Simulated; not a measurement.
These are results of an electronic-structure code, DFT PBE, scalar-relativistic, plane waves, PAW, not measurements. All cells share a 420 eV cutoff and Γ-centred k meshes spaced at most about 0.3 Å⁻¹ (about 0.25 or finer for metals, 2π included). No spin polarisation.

All energies are static (0 K, no zero-point motion).

Two relaxed structures of Hf₂Zr₅B:

1.

```yaml
crystal:
  lattice:
    - [3.29367, 0.00000, 0.00000]
    - [-1.64683, 2.85240, 0.00000]
    - [0.00000, 0.00000, 18.23519]
  atoms:
    - { symbol: Zr, position: [0.66667, 0.33333, 0.22160] }
    - { symbol: Zr, position: [0.33333, 0.66667, 0.35962] }
    - { symbol: Zr, position: [0.33333, 0.66667, 0.77840] }
    - { symbol: Zr, position: [0.66667, 0.33333, 0.64038] }
    - { symbol: Zr, position: [0.00000, 0.00000, 0.50000] }
    - { symbol: Hf, position: [0.66667, 0.33333, 0.92676] }
    - { symbol: Hf, position: [0.33333, 0.66667, 0.07324] }
    - { symbol: B, position: [0.00000, 0.00000, 0.00000] }
```

2.

```yaml
crystal:
  lattice:
    - [3.31228, 0.00000, 0.00000]
    - [-1.65614, 2.86852, 0.00000]
    - [0.00000, 0.00000, 18.12194]
  atoms:
    - { symbol: Zr, position: [0.00000, 0.00000, 0.77566] }
    - { symbol: Zr, position: [0.66667, 0.33333, 0.92465] }
    - { symbol: Zr, position: [0.33333, 0.66667, 0.07535] }
    - { symbol: Zr, position: [0.00000, 0.00000, 0.22434] }
    - { symbol: Zr, position: [0.00000, 0.00000, 0.50000] }
    - { symbol: Hf, position: [0.66667, 0.33333, 0.63982] }
    - { symbol: Hf, position: [0.33333, 0.66667, 0.36018] }
    - { symbol: B, position: [0.00000, 0.00000, 0.00000] }
```

Question: Which form is favoured at zero pressure, and by what margin per atom?

Answer: Cell 2 is lower, by 16 meV/atom. Cell 1 has space group P-3m1 (No. 164), 21.4 Å³/atom and no gap on its mesh; cell 2 has space group P-3m1 (No. 164), 21.5 Å³/atom and no gap. Counting Hf or Zr atoms around B (for each partner element, those within 1.25 times its shortest distance or 1.15 times the sum of covalent radii, where it is the nearest in units of that sum or under 1.3), cell 1 and cell 2 both have B 6. Both come from invented guesses. The lowest form computed isn't among them: it has space group P-3m1 (No. 164), 20.7 Å³/atom and lies 90 meV/atom below the best shown.

The k mesh leaves some 4 meV/atom of noise in the energy of each metallic cell. Spin–orbit coupling, which can matter for Hf, is left out. Cells relaxed within their symmetry can be saddle points. Some structure types and database cells were kept out of the candidates from the start, so a known form may be missing.
